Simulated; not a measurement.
Formation energy of LaN (CrB-type structure)

Method: PBEsol, scalar-relativistic; no spin polarisation; PAW, 420 eV, 10×10×8 k-mesh, Gaussian smearing of 0.05 eV. The datasets are the program's generated set soft_2.

The start was a prototype's sites filled with these elements. The Crystallography Open Database lists the compound in space group Fm-3m (rock salt), so this is a trial structure.

It takes space group Cmcm (No. 63, orthorhombic). The conventional cell has a = 3.555 Å, b = 11.437 Å, c = 3.691 Å, α = 90.00°, β = 90.00°, γ = 90.00°. Around La (site symmetry m2m) lie 5 N at 2.31 to 2.57 Å. Around N (site symmetry m2m) lie 5 La at 2.31 to 2.57 Å. (Shells end 15 % past the nearest neighbour.)

The elements were computed in their standard states (gases as isolated molecules) with the same datasets, cutoff and functional. Total energies depend on the potentials used, so only differences within one code and one set of settings carry meaning.

Energy of the relaxed cell (4 atoms, smearing extrapolated to zero): -13084.480 eV. Elements, in eV/atom: La -6161.275, N -378.472.

Question: What is the formation energy?

Answer: [-13084.480 − (2 × -6161.275 + 2 × -378.472)] / 4 = -1.25 eV/atom, or -120 kJ per mole of atoms.

The value is for 0 K, without zero-point energy and without any correction for the binding of gas molecules. The functional's error in the binding of N₂ enters directly. A negative value shows stability against the elements alone, not against other compounds or structures.

Formal charges La³⁺, N³⁻ balance and leave closed shells on every ion, so a band insulator is expected, and the gap is 0.17 eV.

For elements this heavy, spin–orbit coupling would shift levels and gaps; it isn't included here.

Time and hardware: the PBEsol single point behind this (4 atoms in its input) took 21 s (wall time) on 4 threads (processor not recorded). Launch command: `dft run input.yaml --threads 4 --pin off --max-ram 4096MiB --backend cpu --events-out ev --progress --plain --runs-dir out`. The program was a development build.
